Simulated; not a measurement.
Computed with DFT PBE, scalar-relativistic, plane waves, PAW. The screen uses 420 eV, coarse Γ-centred meshes (up to 0.6 Å⁻¹ on the start cell), Gaussian smearing of 0.15 eV, tolerances of 0.08 eV/Å and 0.8 GPa and 16 steps at most, with the symmetry of each start kept. No spin polarisation. Energies are free energies per atom, good to some tens of meV/atom, end volumes are rough, and groups of ends are read at 0.1 Å.

Two unrelaxed guesses for MgZn3Se3S:

A.

```
Mg Zn Se S
1.0
     3.65833    2.11214    3.44611
    -3.65833    2.11214    3.44611
     0.00000   -4.22427    3.44611
Mg Zn Se S
1 3 3 1
Direct
  0.25000 0.25000 0.25000
  0.76984 0.19811 0.76984
  0.76984 0.76984 0.19811
  0.19811 0.76984 0.76984
  0.97437 0.46562 0.97437
  0.97437 0.97437 0.46562
  0.46562 0.97437 0.97437
  0.57050 0.57050 0.57050
```

B.

```
Mg Zn Se S
1.0
     3.96000    2.28631    3.23333
    -3.96000    2.28631    3.23333
     0.00000   -4.57261    3.23333
Mg Zn Se S
1 3 3 1
Direct
  0.00000 0.00000 0.00000
  0.00001 0.50000 0.50000
  0.50000 0.50000 0.00001
  0.50000 0.00001 0.50000
  0.75001 0.25000 0.25000
  0.25000 0.25000 0.75001
  0.25000 0.75001 0.25000
  0.75000 0.75000 0.75000
```

**Question.** Which is lower as given, and which after relaxing?

**Answer.** As given, B is lower by 0.43 eV/atom. Relaxed, both fall into the same structure. A goes from R3m at 20.0 Å³/atom to R3m at 23.6 Å³/atom and gains 0.47 eV/atom. B goes from R3m at 22.0 Å³/atom to R3m at 23.5 Å³/atom and gains 0.04 eV/atom. The closest pair in A goes from Zn–Se at 2.29 Å to Zn–S at 2.40 Å. The closest pair in B goes from Mg–S, Mg–Se and Zn–S at 2.42 Å to Zn–S at 2.40 Å. At the end, in A: Mg is surrounded by 1 S at 2.47 Å and 3 Se at 2.56 Å; around Zn lie 1 S at 2.40 Å and 3 Se at 2.48–2.49 Å; Se has 3 Zn at 2.48–2.49 Å and 1 Mg at 2.56 Å; S is surrounded by 3 Zn at 2.40 Å and 1 Mg at 2.47 Å.

Of two of the runs behind this (PBE cell relaxation; inputs of 8 atoms), the shorter took 17 s of wall time and the longer 36 s, on one thread of Intel Xeon at 2.7 GHz. Launch command: `dft run input.yaml --threads 1 --pin off --max-ram 2560MiB --backend cpu --events-out ev --progress --plain --runs-dir out`. The hosts were shared, and the program was a development build.
